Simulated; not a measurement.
A generator proposed this cell of Zn2Cd3Se5.

```cif
data_structure
_symmetry_space_group_name_H-M 'I-4m2'
_symmetry_Int_Tables_number 119
_cell_length_a 4.0939
_cell_length_b 4.0939
_cell_length_c 28.9486
_cell_angle_alpha 90.000
_cell_angle_beta 90.000
_cell_angle_gamma 90.000
_cell_volume 485.19
loop_
_atom_site_label
_atom_site_type_symbol
_atom_site_symmetry_multiplicity
_atom_site_Wyckoff_symbol
_atom_site_fract_x
_atom_site_fract_y
_atom_site_fract_z
_atom_site_occupancy
Zn1 Zn 4 e 0.50000 0.50000 0.10000 1
Cd1 Cd 4 e 0.00000 0.00000 0.20000 1
Cd2 Cd 2 a 0.00000 0.00000 0.00000 1
Se1 Se 4 f 0.50000 0.00000 0.15000 1
Se2 Se 2 c 0.00000 0.50000 0.25000 1
Se3 Se 4 f 0.00000 0.50000 0.45000 1
```

Level of theory: DFT PBE, scalar-relativistic, plane waves, PAW. Cutoff 420 eV; k points 6×6×6 on the computed 10-atom cell (Γ-centred); Gaussian smearing, width 0.10 eV; no spin polarisation.

Formation energies are uncorrected and refer to the elements' standard structures at the same level.

**Question.** How far from equilibrium is it?

**Answer.** The pressure is 8.1 GPa (the mean over three directions, positive in compression), the largest force is 1.56 eV/Å, and the energy is −0.54 eV/atom against the elements. The shortest distance is 2.51 Å.

**Question.** Is it a good guess?

**Answer.** A fair one: relaxing gains about 0.11 eV/atom in 8 ionic steps and ends at −0.652 eV/atom on the finer mesh. The symmetry stays I-4m2 (No. 119). The volume per atom grows by 11.8 %, from 24.3 to 27.1 Å³. The shortest distance goes from 2.51 Å (Cd–Se and Zn–Se) to 2.51 Å (Zn–Se). Conventional cell: a = 4.230 Å, c = 30.315 Å. Zn has 4 Se at 2.51 Å; Cd on a site of symmetry 2mm has 4 Se at 2.66–2.67 Å; Se on a site of symmetry 2mm is surrounded by 2 Zn at 2.51 Å and 2 Cd at 2.67 Å; 3 more sites not described.

The last run used a 10×10×10 mesh for its 10-atom cell and Gaussian smearing of 0.02 eV. The reference form of Se is held partly by dispersion forces, which this level lacks. The relaxation can't lower the symmetry of the start, and the grade says only how near the guess is to its own end. A later test with randomly moved atoms came back to the same energy, though modes that don't fit the test's cell weren't probed.

Wall-clock times with 10 atoms in the input, where recorded: PBE single point, 40 s; PBE cell relaxation (2 runs), 3.2 to 11 min each. They ran on 4 threads of AMD EPYC (Zen 3). Launch command: `dft run input.yaml --threads 4 --pin off --max-ram 8192MiB --backend cpu --events-out ev --progress --plain --runs-dir out`. The times give a sense of scale, and aren't a controlled comparison. The hosts were shared with other jobs. The program was a development build.
